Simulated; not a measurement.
# Na4MgC6S6N6: Field gradients at the nuclei

The cell is a structure deposited in the COD whose atoms were relaxed with PBE, the cell held.

```
CELL_PARAMETERS angstrom
8.63800 0.00000 0.00000
-4.31900 7.48073 0.00000
0.00000 0.00000 13.99300
ATOMIC_POSITIONS crystal
Na 0.00000 0.00000 0.00000
Na 0.00000 0.00000 0.50000
Na 0.33333 0.66667 0.25000
Na 0.66667 0.33333 0.75000
Na 0.66667 0.33333 0.02460
Na 0.66667 0.33333 0.47540
Na 0.33333 0.66667 0.97540
Na 0.33333 0.66667 0.52460
Mg 0.66667 0.33333 0.25000
Mg 0.33333 0.66667 0.75000
C 0.33996 0.34334 0.13542
C 0.65666 0.99662 0.13542
C 0.00338 0.66004 0.13542
C 0.65666 0.66004 0.36458
C 0.00338 0.34334 0.36458
C 0.33996 0.99662 0.36458
C 0.66004 0.65666 0.86458
C 0.34334 0.00338 0.86458
C 0.99662 0.33996 0.86458
C 0.34334 0.33996 0.63542
C 0.99662 0.65666 0.63542
C 0.66004 0.00338 0.63542
S 0.16072 0.35278 0.10783
S 0.64722 0.80795 0.10783
S 0.19205 0.83928 0.10783
S 0.64722 0.83928 0.39217
S 0.19205 0.35278 0.39217
S 0.16072 0.80795 0.39217
S 0.83928 0.64722 0.89217
S 0.35278 0.19205 0.89217
S 0.80795 0.16072 0.89217
S 0.35278 0.16072 0.60783
S 0.80795 0.64722 0.60783
S 0.83928 0.19205 0.60783
N 0.46938 0.33783 0.15675
N 0.66217 0.13155 0.15675
N 0.86845 0.53062 0.15675
N 0.66217 0.53062 0.34325
N 0.86845 0.33783 0.34325
N 0.46938 0.13155 0.34325
N 0.53062 0.66217 0.84325
N 0.33783 0.86845 0.84325
N 0.13155 0.46938 0.84325
N 0.33783 0.46938 0.65675
N 0.13155 0.66217 0.65675
N 0.53062 0.86845 0.65675
```

Atom numbers follow the list; atoms alike are taken as one site, whose name carries the number of the first.

The numbers come from a DFT calculation (r2SCAN, plane waves and PAW, scalar-relativistic, 500 eV cutoff, Γ-centred 4×4×2 k-points, Fermi–Dirac smearing 0.02 eV).

Conventions: |V_zz| ≥ |V_yy| ≥ |V_xx|, η = (V_xx − V_yy)/V_zz, C_Q = eQV_zz/h. Directions are in the Cartesian axes of the cell vectors above, for the atom listed; none is given where the gradient is under 0.02 or η is above 0.95.

Task: Which values are expected at the nuclei?

Result: 

```tsv
site	first atom	first shell	V_zz (10²¹ V/m²)	η	direction of V_zz (x, y, z)
Na1	1	6 S at 3.04 Å	0.25	0.00	0.00 0.00 1.00
Na3	3	6 S at 3.08 Å	-0.29	0.00	0.00 0.00 1.00
Na5	5	3 N at 2.53 Å, 3 S at 2.99 Å	-0.60	0.00	0.00 0.00 1.00
Mg	9	6 N at 2.16 Å	-0.20	0.00	0.00 0.00 1.00
C	11	1 N at 1.18 Å, 1 S at 1.64 Å, angle 179°; also 2 Na at 3.25–3.26 Å, 1 Mg at 3.28 Å	-3.44	0.15	0.96 -0.04 0.28
S	23	1 C at 1.64 Å; also 3 Na at 2.99–3.08 Å	21.8	0.10	0.97 -0.05 0.23
N	35	1 C at 1.18 Å, 1 Mg at 2.16 Å, angle 158°; also 1 Na at 2.53 Å	-3.58	0.18	0.97 -0.03 0.24
```

An axis of threefold or higher order runs through Na1, Na3, Na5 and Mg, so V_zz lies along it and η is zero. At C V_zz points along the shorter of its two bonds, to N (within 2°). At S V_zz points along its bond to C (within 1°). At N V_zz points along the shorter of its two bonds, to C (within 2°).

The largest force is 0.8 eV/Å, so the atoms aren't at the calculated equilibrium and relaxing them would move these values.

Run time: the run behind this (46 atoms in its input) took 5.2 min on one thread of Arm Neoverse V1. Launch command: `dft run input.yaml --threads 1 --pin off --max-ram 3072MiB --backend cpu --events-out ev --progress --plain --runs-dir out`. The host was shared, so the time is rough. The program was a development build.
